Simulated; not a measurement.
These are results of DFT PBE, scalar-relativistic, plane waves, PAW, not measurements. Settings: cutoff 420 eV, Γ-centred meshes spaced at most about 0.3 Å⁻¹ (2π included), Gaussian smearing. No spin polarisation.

All energies are static (0 K, no zero-point motion).

Question: Which of these relaxed structures of HfHCl3 is the lowest in energy?
1. Space group P-1 (No. 2), triclinic, a = 5.923 Å, b = 7.223 Å, c = 8.003 Å, α = 87.8°, β = 82.6°, γ = 70.1°. Around Hf lie 2 H at 1.97–2.00 Å, 2 Cl at 2.32–2.33 Å and 2 Cl at 2.52–2.63 Å; H has 2 Hf at 1.97–2.00 Å and 1 H at 2.14 Å; around Cl on its first site lies 1 Hf at 2.33 Å; Cl on its second site has 1 Hf at 2.32 Å; 1 more site not described.
2. Space group Immm (No. 71), orthorhombic, a = 3.967 Å, b = 5.044 Å, c = 15.152 Å. Around Hf lie 2 H at 1.98 Å, 2 Cl at 2.35 Å and 2 Cl at 2.52 Å; around H lie 2 Hf at 1.98 Å; around Cl on a site of symmetry mm2 lies 1 Hf at 2.35 Å; Cl on a site of symmetry mmm has 2 Hf at 2.52 Å.
3. Space group P6_3/m (No. 176), hexagonal, a = 10.419 Å, c = 3.976 Å. Around Hf lie 2 H at 1.99 Å and 3 Cl at 2.32 Å; H has 2 Hf at 1.99 Å; around Cl lies 1 Hf at 2.32 Å.

Answer: 1. The next of these, cell 3, lies 53 meV/atom higher. Counting Cl or H atoms around Hf (for each partner element, those within 1.25 times its shortest distance or 1.15 times the sum of covalent radii, where it is the nearest in units of that sum or under 1.3; a plus sign parts groups by distance over the sum of covalent radii): cell 1 has Hf 6; cell 3 has Hf 3+2; cell 2 has Hf 6. All come from invented guesses.

Weakly bound directions are ill-defined at this level, which has no dispersion term (P-1, P6_3/m, Immm), and this can change margins and order among such cells. Spin–orbit coupling, which can matter for Hf, is left out. With hydrogen, zero-point motion can shift such differences by 10 meV/atom or more. Cells relaxed within their symmetry can be saddle points. Some candidate types were left out of the draw beforehand, so a known form may be missing.
